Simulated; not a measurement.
Input

```yaml
crystal:
  lattice:
    - [2.4625196618, 0.0, 0.0]
    - [0.0, 2.4625196618, 0.0]
    - [0.0, 0.0, 2.4625196618]
  atoms:
    - { symbol: V, position: [0.0, 0.0, 0.0] }
hamiltonian:
  xc: rpbe
  pseudopotentials:
    kind: paw
    paw:
      V: "pseudopotentials/V.paw"
basis:
  ecutwfc: 420
  fft_grid_basis: typed
kpoints:
  mp_grid: { grid: [13, 13, 13], shift: [0, 0, 0] }
magnetization:
  spin_polarized: false
scf:
  occupations: { method: fermi_dirac, width: 0.1 }
relax:
  max_steps: 60
  f_tol: 0.01
  cell: {}
```

and its output:

```
Engine: dft, aarch64-unknown-linux-gnu
Pseudopotentials: kind: paw
Pseudopotential: V, paw, valence charge 13, recommended cutoff 420 eV (normal) 
Functional definition: RPBE
  parameter kappa = 0.804
  parameter beta = 0.06672455060314922
  exchange = rpbe_x(kappa = kappa, mu = beta*pi^2/3)
  correlation = pbe_c(beta = beta)
Crystal: 1 atoms, lattice volume = 14.933 Å³
Basis set: ecut = 420 eV, 257 PW (Γ), exchange–correlation on 36×36×36 points (8 copies of the dense FFT grid, shifted against one another)
Bands: 11, of which v1, the nominal top of the filled ones, is band 7 counted from 1 (6 counted from 0)
Symmetry: 48 space group operations
Space group: Pm-3m (ITA 221), of the structure as read, at distance tolerance 2.5e-5 Å
k-points: 84 of 2197
Non-local potential: V, projectors of the file, l = 0: 3, l = 1: 2, l = 2: 3, l = 3: 1
PAW form: soft (Blöchl's): semilocal exchange-correlation on the pseudo side does not see the compensation charge
PAW frozen core: V, regenerated for the run's functional, and the local potential with it (the file was generated under x = pbe(κ = 0.804, μ = 0.2195149727645171), c = pbe(β = 0.06672455060314922))
PAW one-centre angular grid: V, 590 points (default); XC on 64 Gauss nodes
Initial density: superposition of atomic densities (neutral atoms: chi_scale 0, normalization atom), corrected by the library's trained network
Initial wavefunctions: pseudopotential atomic-orbital guess
Functional: x = rpbe, c = pbe(β = 0.06672455060314922)
SCF iter   1: F=—  HF=-2916.006793 eV  |F-HF|=—  |Δ(HF+E_count)|=         —  Δρ=6.98e-3  dr2=6.03e-3  ethr=1.77e-3  ⟨swp⟩=4.1  Hψ=4588  notcnv=0
SCF iter   2: F=—  HF=-2916.005697 eV  |F-HF|=—  |Δ(HF+E_count)|=   1.10e-3  Δρ=1.91e-3  dr2=4.15e-4  ethr=4.64e-5  ⟨swp⟩=2.3  Hψ=1955  notcnv=0
SCF iter   3: F=—  HF=-2916.005647 eV  |F-HF|=—  |Δ(HF+E_count)|=   5.01e-5  Δρ=5.19e-4  dr2=1.59e-5  ethr=3.19e-6  ⟨swp⟩=2.0  Hψ=1099  notcnv=0
SCF iter   4: F=—  HF=-2916.005619 eV  |F-HF|=—  |Δ(HF+E_count)|=   2.81e-5  Δρ=1.03e-4  dr2=1.09e-6  ethr=1.22e-7  ⟨swp⟩=2.9  Hψ=1518  notcnv=0
iter 5 did not close the SCF: its close was put off for the readings that it lacked (scf_convergence_deferred on its scf_iter line)
SCF iter   5: F=-2916.005619 eV  HF=-2916.005619 eV  |F-HF|=1.28e-8  |Δ(HF+E_count)|=   2.38e-7  Δρ=1.46e-5  dr2=2.08e-8  ethr=8.40e-9  ⟨swp⟩=2.8  Hψ=1427  notcnv=0
SCF iter   6: F=-2916.005619 eV  HF=-2916.005619 eV  |F-HF|=2.18e-10  |Δ(HF+E_count)|=   1.09e-9  Δρ=1.69e-6  dr2=3.18e-10  ethr=1.60e-10  ⟨swp⟩=2.0  Hψ=2774  notcnv=0
SCF 1 converged in 6 iterations: F = -2916.005619 eV  dr2 = 3.18e-10
...
SCF iter   3: F=-2916.006052 eV  HF=-2916.006052 eV  |F-HF|=2.60e-8  |Δ(HF+E_count)|=   1.83e-7  Δρ=2.01e-5  dr2=2.30e-8  ethr=7.69e-10  ⟨swp⟩=4.0  Hψ=2619  notcnv=0
SCF 3 converged in 3 iterations: F = -2916.006052 eV  dr2 = 2.30e-8
relax step   3: F+E_penalty+E_count = -2916.00605192 eV  Δ(F+E_penalty+E_count) = -1.098e-5 eV  max|allowed force component| = 0.000e0 eV/Å  Δτ_max = 0.0000 Å  P = +0.003 GPa  Ω = 15.074 Å³  energy of the carried Pulay correction = -9.671e-5 eV  (3 SCF iters, dr2 threshold 1.00e-7 eV, accepted)
Initial wavefunctions: pseudopotential atomic-orbital guess (no wavefunctions were taken with the density)
iter 1 solved again at ethr=1.07e-9 eV; its pass at ethr=3.10e-3 eV (dr2=1.39e-7 eV) is discarded
SCF iter   1: F=—  HF=-2916.006154 eV  |F-HF|=—  |Δ(HF+E_count)|=         —  Δρ=1.23e-4  dr2=8.03e-8  ethr=1.07e-9  ⟨swp⟩=3.0  Hψ=7404  notcnv=0
SCF iter   2: F=—  HF=-2916.006133 eV  |F-HF|=—  |Δ(HF+E_count)|=   2.10e-5  Δρ=6.15e-5  dr2=1.83e-8  ethr=6.18e-10  ⟨swp⟩=1.1  Hψ=938  notcnv=0
SCF iter   3: F=—  HF=-2916.006135 eV  |F-HF|=—  |Δ(HF+E_count)|=   1.76e-6  Δρ=1.09e-5  dr2=8.69e-9  ethr=1.41e-10  ⟨swp⟩=2.1  Hψ=1382  notcnv=0
SCF iter   4: F=—  HF=-2916.006135 eV  |F-HF|=—  |Δ(HF+E_count)|=   1.97e-8  Δρ=1.50e-6  dr2=1.02e-10  ethr=6.68e-11  ⟨swp⟩=3.0  Hψ=1528  notcnv=0
SCF iter   5: F=-2916.006135 eV  HF=-2916.006135 eV  |F-HF|=1.36e-12  |Δ(HF+E_count)|=  6.30e-10  Δρ=2.20e-7  dr2=5.31e-12  ethr=1.00e-12  ⟨swp⟩=3.9  Hψ=3476  notcnv=0
SCF 4 converged in 5 iterations: F = -2916.006135 eV  dr2 = 5.31e-12
relax step   4: F+E_penalty+E_count = -2916.00613459 eV  Δ(F+E_penalty+E_count) = -8.267e-5 eV  max|allowed force component| = 0.000e0 eV/Å  Δτ_max = 0.0000 Å  P = +0.001 GPa  Ω = 15.074 Å³  stress off target by 5.80e-4 GPa  SCF on the basis re-selected at this cell (its energy is not comparable with the rows above)  (5 SCF iters)
basis re-selected at this cell: Δ(F+E_penalty+E_count) = -8.267e-5 eV, ΔP = -0.002 GPa vs the last step (what re-selecting the basis moved, of the pressure what is left beyond the Pulay correction that the steps carried, after the strain that the cell walked since its last selection, with what the two solves' SCF thresholds leave and, on support functions, any second-order correction that the steps lacked; it is no measure of the basis error at this ecutwfc). This SCF's stress stands 5.80e-4 GPa from its target on what of the cell is left free (relax.cell.stress_tol is 5.00e-2 GPa) and its largest allowed force component is 0.00e0 eV/Å (relax.f_tol is 1.00e-2 eV/Å): within both
SCF converged after 5 iterations
Free energy (F): -2916.006135 eV
Harris-Foulkes:  -2916.006135 eV  (|F-HF|=1.36e-12)
Internal energy: -2915.961901 eV  (E = F + TS)
E sigma→0 (E₀):  -2915.984018 eV
Entropy (-TS):   -0.044234 eV (-44.234 meV/atom)
Fermi energy:    14.784672 eV
--- Per-component energies (eV) ---
  E_band       = -169.621910
  E_kinetic    = 335.995028
  E_local      = -1026.196915  (includes V_loc(G=0)·N_el)
  E_nonlocal   = -44.184072
  E_hartree    = 464.328118
  E_xc         = -129.807847
  E_vxc        = -164.207043  (∫ρ·V_xc dr)
  E_paw        = -1118.479000  (= ΣΔE_a)
  E_vpaw       = -199.685515  (= ΣTr[D̂ρ^β])
  E_aug_tail   = 0.000274  (compensation charges beyond the density's cutoff)
  E_ewald      = -1397.565634
  E_core_change = -0.051851  (= ΣΔE_core)
  E_smearing   = -0.044234  (= −TS)
  E_closure    = 0.000000  (closes the sum)
  Σ components = -2916.006135   (vs F -2916.006135, Δ=0.00e0)
--- Forces (eV/Å), atoms counted from 1 ---
  atom   1  V      0.00000000     0.00000000     0.00000000
  max |Σ_I F_I| component: 6.16e-33 eV/Å
--- Stress (GPa, compression-positive) ---
        0.000580      -0.000000       0.000000
       -0.000000       0.000580      -0.000000
        0.000000      -0.000000       0.000580
  P = ⅓ Tr σ = 0.0006 GPa (0.006 kbar)
--- Relaxed structure (3 steps of the walk, 3 accepted, 1 SCFs on fresh bases) ---
  F+E_penalty+E_count = -2916.00613459 eV   max|allowed force component| = 0.000e0 eV/Å   (the final SCF, on the basis selected at the relaxed cell)
  cell:  # Å, volume = 15.0738 Å³
    - [2.470251479334667, -9.950638046000719e-34, 3.209883240645393e-35]
    - [-1.0592614694129794e-33, 2.470251479334667, 0.0]
    - [6.419766481290786e-35, 0.0, 2.470251479334667]
  atoms:
    - { symbol: V, position: [0.0, 0.0, 0.0] }
```

Timing: the RPBE relaxation behind this took 2 s (wall time) on 2 threads (processor not recorded). The program was a development build.
